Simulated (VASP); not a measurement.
# MgS: density of states

MgS, F-43m (no. 216), 2 atoms in the cell. PBE; PAW potentials S, Mg (PBE set).

What the run is for: density of states.

## Input

INCAR.step1:
```
  ALGO = Normal
  EDIFF = 1E-6
  EFERMI = MIDGAP
  ENCUT = 520
  GGA = PE
  GGA_COMPAT = False
  ISMEAR = 0
  LASPH = True
  LCHARG = True
  LREAL = False
  LWAVE = False
  NBANDS = 20
  NELM = 120
  PREC = Accurate
  SIGMA = 0.03
```

INCAR.step2, as INCAR.step1 but for:
```
- ISMEAR = 0
- LCHARG = True
- SIGMA = 0.03
+ EMAX = 10.7718
+ EMIN = -14.2282
+ ICHARG = 11
+ ISMEAR = -5
+ LCHARG = False
+ LORBIT = 11
+ NEDOS = 4001
```

KPOINTS.step1:
```
k-points
0
Gamma
  7 7 7
```

KPOINTS.step2:
```
Automatic mesh
0
Gamma
  20 20 20
  0 0 0
```

POSCAR:
```
MgS
1.0
    0.0000000000      2.8331200468      2.8331200468
    2.8331200468      0.0000000000      2.8331200468
    2.8331200468      2.8331200468      0.0000000000
S Mg
1 1
Direct
    0.2500000000      0.2500000000      0.2500000000
    0.0000000000      0.0000000000      0.0000000000
```

Commands (each step's output is kept before the next begins):
```
cat potpaw_PBE.64/S/POTCAR potpaw_PBE.64/Mg/POTCAR > POTCAR
cp INCAR.step1 INCAR
cp KPOINTS.step1 KPOINTS
mpirun -np 1 vasp_std > vasp.out
cp INCAR.step2 INCAR
cp KPOINTS.step2 KPOINTS
mpirun -np 1 vasp_std > vasp.out
```

## Result

- Gap on the mesh (eV): 3.446
- Fermi level (eV): 2.772

VASP 6.6.1 took 68 s on 1 core (Intel Xeon 6975P-C (Granite Rapids)), a shared host.
